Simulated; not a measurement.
# VSb₂ (CdI2-type structure)

The computed numbers are results of PBEsol, scalar-relativistic (collinear spin) in a plane-wave PAW code at 420 eV, 10×10×6 k-mesh, Gaussian smearing of 0.05 eV. The datasets are the program's generated set soft_2.

```
V Sb
1.0
     3.39430    0.00000    0.00000
    -1.69715    2.93955    0.00000
     0.00000    0.00000    6.30452
V Sb
1 2
Direct
  0.00000 0.00000 0.00000
  0.33333 0.66667 0.29019
  0.66667 0.33333 0.70981
```

The start was a prototype's sites filled with these elements. The Crystallography Open Database lists the compound in space group I4/mcm, so this is a trial structure.

Magnetic state: non-magnetic, site spin moments none.

Cell and atoms are those of this level's equilibrium.

Path: Γ–M–K–Γ–A–L–H–A | L–M | H–K, with Γ = (0.000, 0.000, 0.000), M = (0.500, 0.000, 0.000), K = (0.333, 0.333, 0.000), A = (0.000, 0.000, 0.500), L = (0.500, 0.000, 0.500), H = (0.333, 0.333, 0.500) in reciprocal vectors of the calculation's cell.

Q: Is it a metal or an insulator, and if it has a gap, where are the band edges on this path?

A: A metal: bands cross the Fermi level.

Bands as a text map, energy in eV from the Fermi level (dashes), each leg drawn with the same width, + spin up, o spin down, # both:
```
  1.71 |  # #      #####         #       #######    #     ######         ##
  1.50 |     #######    ####      #             #### #          ######  #  
  1.29 |      #####  ##            ###     ####         ###########   #####
  1.07 |          ###  #              #   #    #    #         #       #    
  0.86 |   #     #      #              #      # #### # #       #   ###     
  0.64 |        #                       ####   ### ## #   ###   #          
  0.43 |##  ####         ##  ########   ##  #            #   #   ##        
  0.21 | #####              #        ###     #          #     ##           
  0.00 |--#---##----------##---------------------------#--------###--------
 -0.21 |   #                          #       #       #                    
 -0.43 |####    #        # ####                #     ##                    
 -0.64 |### ##            ##############        #   #  ###                 
 -0.86 | # #  ####      # # #   #     # #  ##    # #   #  ##    ###        
 -1.07 |     #   ##      ##            # ##  ##   #         ####   ##      
 -1.29 |  #        #     # #     #     # # ##  ### # ##   ##  #      ##    
 -1.50 |            #  ##               #    #      ##                 #   
 -1.71 |    # #   # ###           #                  ##        #        ###
 -1.93 |   #       #  ##                #     #     #           #         #
 -2.14 |       ####### ## #            # ##           #          ##     ## 
 -2.36 |       ####      #         #       #####    #  #  #########    #   
 -2.57 |     #     #                  # #      #                           
 -2.79 |      #                     ##          #  #    ##            #    
 -3.00 |    #            #                      #    #               #     
 -3.21 |            #   #           ####         # #  ####          #      
 -3.43 |               #                #         #                #       
 -3.64 |      #                    #             #   #                     
 -3.86 |       ######## #                #        #              ####    ##
 -4.07 |     #         #                            #           #    ####  
        Γ      M      K      Γ      A      L      H      AL       MH      K
```

With 43 valence electrons in the calculation's cell and no magnetic order, the bands, two electrons each, can't all be full or empty: band theory demands a metal. (Only strong correlation, outside this picture, could make a Mott insulator of it.)

These numbers lack spin–orbit coupling. The starting moments died out; a magnetic state reached from other starts isn't excluded.

Run time: the run behind this (3 atoms in its input, 2 SCF iterations) took 15 s (wall time) on 4 threads (processor not recorded). The program was a development build.
